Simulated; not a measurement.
The elements of this relaxed trial crystal are hidden behind letters.

```
lattice vectors (Å)
   3.4130    0.0000    0.0000
   0.0000    2.9302    2.3709
   0.0000   -2.9302    2.3709
fractional positions
X 0.0000 0.1028 0.1028
Z 0.5000 0.9041 0.9041
Z 0.0000 0.9345 0.5699
Z 0.0000 0.5699 0.9345
Q 0.5000 0.3808 0.3808
```

Theory: DFT PBE, scalar-relativistic, plane waves, PAW. The final run on the 5-atom cell used 420 eV, a Γ-centred 8×6×6 mesh, 0.02 eV smearing and no spin polarisation.

* Space group: Amm2 (No. 38)
* Conventional cell: a = 3.413 Å, b = 5.860 Å, c = 4.742 Å
* Volume per atom: 9.48 Å³
* Density: 7.02 g/cm³
* Formation energy: −0.936 eV/atom
* Gap on the 8×6×6 mesh of the 5-atom cell: 2.53 eV

Energies are uncorrected and count from the elements' standard states at the same level.

Q: X is a d-block element of period 6, Z is an s-block element of period 1 and Q is a p-block element of period 2. Which elements are they?

A: X = Hf, Z = H, Q = F, so the formula is HfH3F. Density times volume gives a mean mass of 7.02 × 9.48/1.6605 = 40.1 u per atom, and this set has 40.1 u. Hf has 6 H at 1.95–1.99 Å and 2 F at 2.16 Å; H on a site of symmetry mm2 is surrounded by 2 Hf at 1.95 Å, 4 H at 2.14 Å, 1 F at 2.26 Å and 1 F at 2.48 Å; F is surrounded by 2 Hf at 2.16 Å, 1 H at 2.26 Å and 5 H at 2.48–2.60 Å; 1 more site not described. Other sets within the hints have nearly the same mass, so mass alone doesn't settle it; this one was computed.

These runs have no spin–orbit coupling, which can matter for Hf. Kohn–Sham gaps at this level usually fall short of measured ones. A structure relaxed within its symmetry needn't be a true minimum. Another cell of the same search, in Cmcm, lies 131 meV/atom lower, so this cell isn't the stable form at this level.

Time and hardware: 3 of the runs behind this (PBE cell relaxation; inputs of 5 to 10 atoms) needed 19 s to 19 min of wall time each, on one thread of AMD EPYC 7R43 (Zen 3). Launch command: `dft run input.yaml --threads 1 --pin off --max-ram 2560MiB --backend cpu --events-out ev --progress --plain --runs-dir out`. The hosts were shared with other jobs. The program was a development build.
